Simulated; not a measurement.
## Zr4B2S: competing structures

The calculation used an electronic-structure code, DFT PBE, scalar-relativistic, plane waves, PAW. All cells share a 420 eV cutoff and Γ-centred k meshes spaced at most about 0.3 Å⁻¹ (about 0.25 or finer for metals, 2π included). No spin polarisation.

The zero of energy is the elements' standard structures at the same level; no fitted shifts are applied.

Temperature and zero-point effects are left out. Larger cells and other orderings weren't all tried, so the list isn't exhaustive. The reference form of S is held partly by dispersion forces, which this level lacks.

Invented guesses were relaxed alike, and ends that match in structure were merged. ΔE counts from the first row. Coordination counts B or S atoms around Zr (for each partner element, those within 1.25 times its shortest distance or 1.15 times the sum of covalent radii, where it is the nearest in units of that sum or under 1.3; a slash parts the counts of unlike sites).

```json
{"#": "1", "reached from": "Cu2AgO4 type (P-1), changed on relaxing", "type and space group": "P2/m (No. 10)", "atoms": "7", "Å³/atom": "17.7", "coordination": "Zr 4/5", "ΔE (meV/atom)": "0", "gap on mesh (eV)": "0.00"}
{"#": "2", "reached from": "K4CdP2 type (R-3m)", "type and space group": "R-3m (No. 166)", "atoms": "7", "Å³/atom": "17.3", "coordination": "Zr 3/6", "ΔE (meV/atom)": "72", "gap on mesh (eV)": "0.00"}
{"#": "3", "reached from": "KV2S4 type (Pm)", "type and space group": "Pm (No. 6)", "atoms": "7", "Å³/atom": "18.3", "coordination": "Zr 4/5", "ΔE (meV/atom)": "102", "gap on mesh (eV)": "0.00"}
```

The lowest: Space group P2/m (No. 10), monoclinic, a = 6.041 Å, b = 3.508 Å, c = 6.184 Å, β = 108.7°. Around Zr on its first site lie 3 B at 2.39–2.40 Å and 2 S at 2.61 Å; Zr on its second site is surrounded by 3 B at 2.39–2.41 Å and 1 S at 2.58 Å; around B on its first site lie 6 Zr at 2.39–2.40 Å; around B on its second site lie 6 Zr at 2.39–2.41 Å; around S lie 6 Zr at 2.58–2.61 Å. Its energy over the elements is −0.86 eV/atom. A negative formation energy is needed for stability but isn't enough: competing phases decide. An observed structure of this formula, if there is one, may be missing.

Space group P2/m (No. 10). a = 6.041 Å, b = 3.508 Å, c = 6.184 Å, α = 90.00°, β = 108.73°, γ = 90.00°
| atom | site | symmetry | x | y | z |
| --- | --- | --- | --- | --- | --- |
| Zr | 2n | m | 0.2611 | 0.5000 | 0.2795 |
| Zr | 2m | m | 0.7587 | 0.0000 | 0.2768 |
| B | 1g | 2/m | 0.5000 | 0.0000 | 0.5000 |
| B | 1f | 2/m | 0.0000 | 0.5000 | 0.5000 |
| S | 1a | 2/m | 0.0000 | 0.0000 | 0.0000 |

The second: Space group R-3m (No. 166), trigonal, a = 3.543 Å, c = 33.460 Å. Zr on its first site is surrounded by 3 B at 2.47 Å and 3 S at 2.66 Å; Zr on its second site has 3 B at 2.35 Å; B is surrounded by 6 Zr at 2.35–2.47 Å; S has 6 Zr at 2.66 Å. Counting B or S atoms around Zr, the first has Zr 4/5 and the second has Zr 3/6. Cells relaxed within their symmetry can be saddle points.

```cif
data_structure
_symmetry_space_group_name_H-M 'P 1'
_symmetry_Int_Tables_number 1
_cell_length_a 11.3392
_cell_length_b 11.3392
_cell_length_c 11.3392
_cell_angle_alpha 17.974
_cell_angle_beta 17.974
_cell_angle_gamma 17.974
_cell_volume 121.22
loop_
_atom_site_label
_atom_site_type_symbol
_atom_site_fract_x
_atom_site_fract_y
_atom_site_fract_z
_atom_site_occupancy
Zr1 Zr 0.88394 0.88394 0.88394 1
Zr2 Zr 0.70673 0.70673 0.70673 1
Zr3 Zr 0.29327 0.29327 0.29327 1
Zr4 Zr 0.11606 0.11606 0.11606 1
B1 B 0.40793 0.40793 0.40793 1
B2 B 0.59207 0.59207 0.59207 1
S1 S 0.50000 0.50000 0.50000 1
```

Some structure types and database cells were kept out of the candidates from the start, so a known form may be missing.
